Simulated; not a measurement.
The calculation used DFT PBE, scalar-relativistic, plane waves, PAW. All cells share a 420 eV cutoff and Γ-centred k meshes spaced at most about 0.3 Å⁻¹ (about 0.25 or finer for metals, 2π included). No spin polarisation.

Temperature and zero-point effects are left out.

Two relaxed structures of SbAu3S3:

A.

```
CELL_PARAMETERS angstrom
5.54648 0.00000 0.00000
0.00000 5.39394 0.00000
-1.60181 0.00000 5.38298
ATOMIC_POSITIONS crystal
Sb 0.08362 0.50000 0.81625
S 0.13662 0.00000 0.38734
S 0.55021 0.00000 0.97313
S 0.18116 0.00000 0.76386
Au 0.62676 0.50000 0.47062
Au 0.11016 0.50000 0.31912
Au 0.61036 0.50000 0.97078
```

B.

```
CELL_PARAMETERS angstrom
5.77329 0.00000 0.00000
-2.88664 4.99981 0.00000
0.00000 0.00000 5.07762
ATOMIC_POSITIONS crystal
Sb 0.00000 0.00000 0.00000
S 0.50000 0.00000 0.50000
S 0.00000 0.50000 0.50000
S 0.50000 0.50000 0.50000
Au 0.50000 0.00000 0.00000
Au 0.00000 0.50000 0.00000
Au 0.50000 0.50000 0.00000
```

Problem. Which form is favoured at zero pressure, and by what margin per atom?

Solution. A is lower, by 242 meV/atom. A has space group Pm (No. 6), 23.0 Å³/atom and no gap on its mesh; B has space group P6/mmm (No. 191), 20.9 Å³/atom and no gap. The shortest distance is 2.05 Å (S–S) in A and 2.54 Å (Au–S) in B. A holds S–S units of three or more atoms (shortest 2.05 Å); in B the shortest S–S distance is 2.89 Å. The lower one is the more open, so pressure narrows the difference. Even the lower one lies +0.16 eV/atom against the reference forms of the elements (uncorrected), so neither is stable at this level. In A, around Sb lie 5 Au at 2.72–2.99 Å and 2 S at 2.78 Å; S on its first site is surrounded by 1 S at 2.06 Å and 2 Au at 2.72 Å; Au on its first site has 1 Sb at 2.72 Å, 3 Au at 2.75–2.84 Å and 1 Au at 3.04 Å; 4 more sites not described. In B, around Sb lie 6 Au at 2.89 Å; S has 2 Au at 2.54 Å and 4 S at 2.89 Å; Au is surrounded by 2 S at 2.54 Å, 2 Sb at 2.89 Å and 4 Au at 2.89 Å. Origin: A, invented, then shaken at random and relaxed again; B, invented.

Spin–orbit coupling, which can matter for Au and Sb, is left out. Cells relaxed within their symmetry can be saddle points.
